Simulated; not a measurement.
input.yaml

```yaml
crystal:
  lattice:
    - [-1.6532837424, 1.6532837424, 1.6532837424]
    - [1.6532837424, -1.6532837424, 1.6532837424]
    - [1.6532837424, 1.6532837424, -1.6532837424]
  atoms:
    - { symbol: Ga, position: [0.0, 0.0, 0.0] }
hamiltonian:
  xc: lda
  pseudopotentials:
    kind: paw
    paw:
      Ga: "pseudopotentials/Ga.paw"
basis:
  ecutwfc: 420
  fft_grid_basis: typed
kpoints:
  mp_grid: { grid: [15, 15, 15], shift: [0, 0, 0] }
magnetization:
  spin_polarized: false
scf:
  occupations: { method: fermi_dirac, width: 0.1 }
  lower_state_search: "off"
output:
  stress: true
```

and its output:

```
Warning: the record states the generating functional pbe (its physics header spells it `PBE`), which answers neither for hamiltonian.xc's functional nor for the lda family's — results may be inconsistent (PPs are generated against a specific XC)
Engine: dft, aarch64-unknown-linux-gnu
Pseudopotentials: kind: paw
Pseudopotential: Ga, paw, valence charge 13, recommended cutoff 420 eV (normal) 
Functional definition: SPW92
  exchange = slater_x
  correlation = pw_c
Crystal: 1 atoms, lattice volume = 18.076 Å³
Basis set: ecut = 420 eV, 369 PW (Γ)
Bands: 11, of which v1, the nominal top of the filled ones, is band 7 counted from 1 (6 counted from 0)
Symmetry: 48 space group operations
Space group: Im-3m (ITA 229), of the structure as read, at distance tolerance 2.6e-5 Å
k-points: 120 of 3375
Non-local potential: Ga, projectors of the file, l = 0: 2, l = 1: 2, l = 2: 3, l = 3: 1
PAW form: soft (Blöchl's): semilocal exchange-correlation on the pseudo side does not see the compensation charge
PAW frozen core: Ga, regenerated for the run's functional, and the local potential with it (the file was generated under x = pbe(κ = 0.804, μ = 0.2195149727645171), c = pbe(β = 0.06672455060314922))
PAW one-centre angular grid: Ga, 590 points (default); XC on 64 Gauss nodes
Initial density: superposition of atomic densities (neutral atoms: chi_scale 0, normalization atom), corrected by the library's trained network
Initial wavefunctions: pseudopotential atomic-orbital guess
Functional: x = slater, c = lda
SCF iter   1: F=—  HF=-3706.912901 eV  |F-HF|=—  |Δ(HF+E_count)|=         —  Δρ=4.90e-3  dr2=1.62e-3  ethr=1.77e-3  ⟨swp⟩=5.0  Hψ=7733  notcnv=0
SCF iter   2: F=—  HF=-3706.912113 eV  |F-HF|=—  |Δ(HF+E_count)|=   7.88e-4  Δρ=2.28e-3  dr2=3.49e-4  ethr=1.24e-5  ⟨swp⟩=2.0  Hψ=2929  notcnv=0
SCF iter   3: F=—  HF=-3706.912047 eV  |F-HF|=—  |Δ(HF+E_count)|=   6.64e-5  Δρ=9.50e-5  dr2=9.91e-7  ethr=2.68e-6  ⟨swp⟩=2.0  Hψ=1704  notcnv=0
SCF iter   4: F=—  HF=-3706.912045 eV  |F-HF|=—  |Δ(HF+E_count)|=   1.60e-6  Δρ=5.54e-5  dr2=2.72e-7  ethr=7.62e-9  ⟨swp⟩=2.0  Hψ=2068  notcnv=0
iter 5 did not close the SCF: its close was put off for the readings that it lacked (scf_convergence_deferred on its scf_iter line)
SCF iter   5: F=-3706.912045 eV  HF=-3706.912045 eV  |F-HF|=4.93e-9  |Δ(HF+E_count)|=   2.24e-7  Δρ=1.04e-5  dr2=8.61e-9  ethr=2.09e-9  ⟨swp⟩=2.0  Hψ=1898  notcnv=0
SCF iter   6: F=-3706.912045 eV  HF=-3706.912045 eV  |F-HF|=2.14e-10  |Δ(HF+E_count)|=  9.16e-10  Δρ=1.17e-6  dr2=1.23e-10  ethr=6.62e-11  ⟨swp⟩=1.7  Hψ=4122  notcnv=0
SCF 1 converged in 6 iterations: F = -3706.912045 eV  dr2 = 1.23e-10
SCF converged after 6 iterations
Free energy (F): -3706.912045 eV
Harris-Foulkes:  -3706.912045 eV  (|F-HF|=2.14e-10)
Internal energy: -3706.898271 eV  (E = F + TS)
E sigma→0 (E₀):  -3706.905158 eV
Entropy (-TS):   -0.013774 eV (-13.774 meV/atom)
Fermi energy:    9.940905 eV
--- Per-component energies (eV) ---
  E_band       = -33.437958
  E_kinetic    = 115.526461
  E_local      = -1754.347858  (includes V_loc(G=0)·N_el)
  E_nonlocal   = 423.713325
  E_hartree    = 824.100989
  E_xc         = -69.505480
  E_vxc        = -59.273989  (∫ρ·V_xc dr)
  E_paw        = -1908.927629  (= ΣΔE_a)
  E_vpaw       = -407.257089  (= ΣTr[D̂ρ^β])
  E_aug_tail   = -0.000149  (compensation charges beyond the density's cutoff)
  E_ewald      = -1339.186410
  E_core_change = 1.728480  (= ΣΔE_core)
  E_smearing   = -0.013774  (= −TS)
  E_closure    = 0.000000  (closes the sum)
  Σ components = -3706.912045   (vs F -3706.912045, Δ=0.00e0)
--- Stress (GPa, compression-positive) ---
       -2.398600       0.000000       0.000000
       -0.000000      -2.398600      -0.000000
       -0.000000       0.000000      -2.398600
  P = ⅓ Tr σ = -2.3986 GPa (-23.986 kbar)
```

The run behind this needed 0.8 s of wall time on 2 threads of Arm Neoverse V1. The host was shared with other jobs. The program was a development build.
